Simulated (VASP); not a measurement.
The system is CsI.

```
CELL_PARAMETERS angstrom
0.00000 4.29191 4.49704
4.29191 0.00000 4.49704
4.29191 4.29191 0.00000
ATOMIC_POSITIONS crystal
Cs 0.00000 0.00000 0.00000
I 0.25000 0.25000 0.25000
```

The cell was built by a generator and needn't be a form met in nature.

The cell isn't the ideal one: epitaxial_xy strain -1.8%.

Base run:

- Program: VASP 6.6.1
- Functional: PBE
- Potentials or basis: VASP PAW PBE potentials, release 64 (Cs_sv, I)
- Cutoff: 520 eV
- k mesh: 6 × 6 × 6
- Occupations: fermi-dirac, width 0.02 eV
- Spin: no spin polarisation

Its results: band gap on the k mesh 3.71 eV, indirect (least direct gap 3.85 eV); pressure 0.1 GPa.

Task: The run is repeated on the same cell with these changes: functional from PBE to r2SCAN; occupations from fermi-dirac, width 0.02 eV to gaussian, width 0.01 eV. What comes out?

Result: Band gap on the k mesh 4.27 eV, indirect (least direct gap 4.41 eV); pressure 0.0 GPa.

Caveats: spin-orbit coupling is left out, which moves the levels of the heavy elements; the PAW data sets were made with another functional, which shifts forces and pressure a little (some runs).

A k mesh can miss the band edges.

Wall-clock times with 2 atoms in the input: PBE single point, 29 s; r2SCAN single point, 2.4 min. They ran on one MPI rank of Intel Xeon 6975P-C (Granite Rapids). Launch command: `mpirun -np 1 vasp_std > vasp.out`. The times give a sense of scale, and aren't a controlled comparison. The hosts were shared, so the times are rough.
